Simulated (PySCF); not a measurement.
Wanted: a Python script for a PySCF 2.14.0 run.

| Property | Result |
| --- | --- |
| Task | atomic charges |
| Functional | CAM-B3LYP |
| Potentials or basis | pob-tzvp-rev2 (all-electron) |
| k mesh | 1 × 1 × 1 |
| Occupations | fixed |
| Spin | no spin polarisation |
| Exponents discarded below (exp_to_discard) | 0 1/bohr^2 |
| conv_tol | 1e-07 Ha |
| max_cycle | 60 |
| exxdiv | ewald |
| Relativity | none |
| Coulomb method | Gaussian density fitting (GDF) |
| Grid for exchange and correlation | Becke, atom-centred |
| Three-centre integrals | read from an earlier run's file |

The structure of OSi lies in POSCAR:

```
SiO
1.0
   11.0000000000      0.0000000000      0.0000000000
    0.0000000000     10.0000000000      0.0000000000
    0.0000000000      0.0000000000     10.0000000000
O Si
1 1
Direct
    0.4429363600      0.5252500000      0.4710000000
    0.5594272700      0.4789500000      0.5358000000
```

The input as run:

run.py

```python
import json
import numpy as np
from pyscf.pbc import gto, scf, dft, df

cell = gto.Cell()
cell.basis = 'pob-tzvp-rev2'
cell.fromfile('POSCAR', format='poscar')
cell.exp_to_discard = 0
cell.precision = 1e-08
cell.max_memory = 2520  # MB
cell.verbose = 4
cell.build()

res = {}
kpts = cell.make_kpts([1, 1, 1])
mf = dft.KRKS(cell, kpts, xc='camb3lyp', exxdiv='ewald')
mf = mf.density_fit()
mf.with_df._cderi = 'cderi.h5'  # three-centre integrals saved by an earlier run on this cell, basis and mesh
mf.conv_tol = 1e-07
mf.max_cycle = 60

mf.kernel()
res.update(converged=bool(mf.converged), e_tot=mf.e_tot, nelec=cell.nelectron, nao=cell.nao, mesh=list(map(int, cell.mesh)), a=cell.lattice_vectors().tolist(), coords=cell.atom_coords().tolist(),
           mo_energy=[np.real(x).tolist() for x in mf.mo_energy], mo_occ=[np.real(x).tolist() for x in mf.mo_occ])
res.update(kpts=cell.get_scaled_kpts(kpts).tolist())
res['parts'] = {k: float(np.real(v)) for k, v in mf.scf_summary.items() if np.isscalar(v)}
json.dump(res, open('results.json', 'w'))
if not mf.converged:
    raise SystemExit('SCF not converged')

print('levels (eV)')
for i, kp in enumerate(res['kpts'][:40]):
    print('k %7.4f %7.4f %7.4f  ' % tuple(kp), ' '.join('%.3f' % (x * 27.211386) for x in res['mo_energy'][i][:16]))

# Mulliken populations
dm, s = np.asarray(mf.make_rdm1()), np.asarray(mf.get_ovlp())
sites = cell.aoslice_by_atom()[:, 2:]
tot = np.einsum('kij,kji->i', dm, s).real / len(kpts)
res['mulliken'] = [cell.atom_charge(i) - tot[a0:a1].sum() for i, (a0, a1) in enumerate(sites)]
print('Mulliken charges', np.round(res['mulliken'], 5))
res['meta_lowdin'] = mf.mulliken_meta()[1].tolist()
res['done'] = True
json.dump(res, open('results.json', 'w'))
```

Potentials or basis: pob-tzvp-rev2 (all-electron).

The run is started by

```bash
$ OMP_NUM_THREADS=2 python -u run.py > log
```

It gave:

| Item | Value |
| --- | --- |
| Gap between the frontier levels | 9.75 eV |
| Meta-löwdin charges | O -0.68; Si +0.68 e |

Caveat: this is a molecule in a periodic box at the Γ point, so its band gap is the HOMO-LUMO gap; population charges move with the basis; the basis of atomic orbitals isn't converged, which shifts pressures, moduli and gaps.

Wall time 20 s on 2 threads of Intel(R) Xeon(R) Processor @ 2.70GHz, with other jobs on the host, peak memory 1.4 GiB.
